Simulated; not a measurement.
The calculation used an electronic-structure code, DFT PBE, scalar-relativistic, plane waves, PAW. Settings: cutoff 420 eV, Γ-centred meshes spaced at most about 0.3 Å⁻¹, and about 0.25 Å⁻¹ or finer for metals (2π included), Gaussian smearing. Spin is collinear in cells that carry moments; the others ran without spin or lost their moments.

Each guess is relaxed in cell and atoms at zero pressure, on a coarse mesh first where it starts far from rest and then on a converged one. The steps can't lower the symmetry of the start, but it can rise. Energies are static (0 K, no zero-point motion).

Two unrelaxed guesses for ZnCd₃O:

A.

```
Zn Cd O
1.0
     4.16068    0.00000    0.00000
     0.00000    4.16068    0.00000
     0.00000    0.00000    5.47783
Zn Cd O
1 3 1
Direct
  0.50000 0.50000 0.69522
  0.50000 0.00000 0.19528
  0.00000 0.50000 0.19528
  0.00000 0.00000 0.54911
  0.00000 0.00000 0.97332
```

B.

```
Zn Cd O
1.0
     4.80200    0.00000    0.00000
     0.00000    4.80200    0.00000
     0.00000    0.00000    4.80200
Zn Cd O
1 3 1
Direct
  0.50000 0.50000 0.50000
  0.00000 0.50000 0.50000
  0.50000 0.00000 0.50000
  0.50000 0.50000 0.00000
  0.00000 0.00000 0.00000
```

Question: Where do they end, and which end is lower?

Answer: A ends lower, by 0.66 eV/atom. A: P4mm at 19.0 Å³/atom → P4mm at 21.0 Å³/atom; B: Pm-3m at 22.1 Å³/atom → Pm-3m (antiperovskite type) at 25.8 Å³/atom. Counting Cd or Zn atoms around O (for each partner element, those within 1.25 times its shortest distance or 1.15 times the sum of covalent radii, where it is the nearest in units of that sum or under 1.3; the shortest distance is added where it is long for a bond), the end of A has O 5 and the end of B has O 12 from 3.6 Å. End of A. Conventional cell: a = 4.078 Å, c = 6.309 Å. Around Zn lie 8 Cd at 2.97–2.98 Å; around Cd on a site of symmetry 2mm lie 2 O at 2.36 Å, 4 Cd at 2.88 Å and 2 Zn at 2.97 Å; O is surrounded by 1 Cd at 2.22 Å and 4 Cd at 2.36 Å; 1 more site not described. End of B. Conventional cell: a = 5.054 Å. Zn is surrounded by 6 Cd at 2.53 Å; Cd has 2 Zn at 2.53 Å, 4 O at 3.57 Å and 8 Cd at 3.57 Å; O is surrounded by 12 Cd at 3.57 Å (long contacts).

Ends held by symmetry can be saddle points. Another magnetic order may lie lower.
